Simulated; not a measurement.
**Se started on a N site in β-Si3N4, 168 atoms, charge 0 (first site at 0.167, 0.333, 0.417 in fractions of the cell)**

All numbers come from an electronic-structure code (PAW, plane waves, no spin–orbit coupling) at the single k point (¼, ¼, ¼) without its symmetry partners. The atoms were relaxed with PBEsol in a fixed cell; other functionals are single points on those atoms unless said otherwise. The valence top and gap of the host come from its small cell on a dense mesh, with the band extrema sought between the mesh points, lined up by the mean potential, PBEsol gap 4.19 eV, HSE06 gap 5.76 eV.

Cell: a = 15.249 Å, b = 15.249 Å, c = 8.731 Å, α = 90.00°, β = 90.00°, γ = 120.00°.

Nearest atoms after relaxation, from the placed atom (for vacancies from the middle of the vacant sites): Si at 2.15 Å, Si at 2.16 Å, N at 2.70 Å, Si at 2.75 Å, N at 2.84 Å, N at 2.84 Å, N at 2.89 Å, N at 2.94 Å.

Chemical potentials μ are those of reference phases of the elements at zero temperature by the same functional (the usual solids, diamond for C, grey Sn, and the molecules H2, N2, O2, F2, Cl2, Br2 and S8).

```
functional  E(defect) − E(host) − Σ nμ + q·E_VBM (eV)  monopole (eV)  alignment (eV)  formation energy at E_F = VBM (eV)  moment (μB)             wall time, shared host
    PBEsol                                       6.59           0.00            0.00                                6.59          1.0  26 s on NVIDIA GB200 (relaxation)
     HSE06                                       6.66           0.00            0.00                                6.66          1.0            2.4 min on NVIDIA GB200
```

HSE06 one-electron levels near the gap (the ten most localised at most), from the host's valence top:

```tsv
level (eV)	spin	filling	atoms sharing it	element of the atom with most weight
-0.28	up	1.00	47.5	N
-0.28	down	1.00	47.5	N
-0.19	up	1.00	68.5	spread
-0.18	down	1.00	68.4	spread
0.14	up	1.00	7.2	Se
0.20	down	1.00	7.2	Se
1.14	up	1.00	3.6	Se
1.15	down	1.00	3.6	Se
1.89	up	1.00	3.9	Si
4.67	down	0.00	4.1	Si
```

All elements are taken at their own reference at once; growth conditions shift these energies, within the limits that competing phases set.

One k point and a cell of this size can leave errors of several tenths of an eV in such numbers.
